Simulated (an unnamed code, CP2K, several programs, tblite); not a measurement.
Energy against volume for an ordered 4-atom cell of Cd2TeO on the zincblende lattice (R3m), at fixed shape and fractional coordinates, computed by several methods (PBE and r2SCAN, where shown, with plane waves in the unnamed code); the cell shown is that of r2SCAN. With free coordinates or axes held, a curve is too stiff, and on another method's shape its minimum isn't the method's own volume. Space group R3m (No. 160), trigonal; conventional cell a = 4.014 Å, c = 20.960 Å, 24.37 Å³ an atom. O has 4 Cd at 2.15–2.37 Å; Te has 4 Cd at 2.76–2.86 Å; Cd has 3 O at 2.37 Å and 1 Te at 2.86 Å; Cd has 1 O at 2.15 Å and 3 Te at 2.76 Å. Computed, not measured; no magnetism was allowed, and whether the structure is a known phase isn't checked. Energies count from each curve's lowest point; fits are third-order Birch-Murnaghan.

```
O Te Cd
1.0
     2.00680    1.15862    6.98660
    -2.00680    1.15862    6.98660
     0.00000   -2.31725    6.98660
O Te Cd
1 1 2
Direct
  0.99888 0.99888 0.99888
  0.50654 0.50654 0.50654
  0.64298 0.64298 0.64298
  0.10160 0.10160 0.10160
```

PBE/SZV (CP2K), on the shape of the cell shown:
```csv
V (Å³/atom),E (meV/atom)
21.443,252.68
22.905,114.70
24.367,36.86
25.829,2.63
27.291,0.00
```
V₀ = 26.68 Å³ an atom and B₀ = 52 GPa. The lowest point lies at an end of the range, so the fit is barely bracketed.

r2SCAN, on the shape of its own relaxed cell:

| V (Å³/atom) | E (meV/atom) |
| --- | --- |
| 22.905 | 19.25 |
| 23.636 | 4.52 |
| 24.367 | 0.00 |
| 25.098 | 4.08 |
| 25.829 | 15.44 |

V₀ = 24.37 Å³ an atom and B₀ = 63 GPa.

**Question.** GFN1-xTB (tblite), on the shape of the cell shown, as a cluster of 108 atoms at the zone centre, gives
```tsv
V (Å³/atom)	E (meV/atom)
21.443	236.78
22.905	117.37
24.367	46.13
25.829	9.94
27.291	0.00
```
What equilibrium volume and bulk modulus follow?

**Answer.** V₀ = 27.24 Å³ an atom and B₀ = 40 GPa. The lowest point lies at an end of the range, so the fit is barely bracketed.

PBE, on the shape of its own relaxed cell:
```csv
V (Å³/atom),E (meV/atom)
23.622,17.36
24.376,4.14
25.130,0.00
25.884,3.54
26.638,13.51
```
V₀ = 25.14 Å³ an atom and B₀ = 54 GPa.

**Question.** PBE/DZVP (CP2K), on the shape of the cell shown, gives
```csv
V (Å³/atom),E (meV/atom)
21.443,160.18
22.905,59.72
24.367,11.24
25.829,0.00
27.291,15.38
```
What equilibrium volume and bulk modulus follow?

**Answer.** V₀ = 25.64 Å³ an atom and B₀ = 53 GPa.

Wall-clock times, where recorded: PBE single point in the unnamed code (5 runs, 4 atoms), 3.7 to 4.3 s each on 2 threads; r2SCAN single point in the unnamed code (5 runs, 4 atoms), 10 to 12 s each on 2 threads. They ran on AMD EPYC 7R43 (Zen 3). The times give a sense of scale, and aren't a controlled comparison. The hosts were shared, and the unnamed code was a development build.
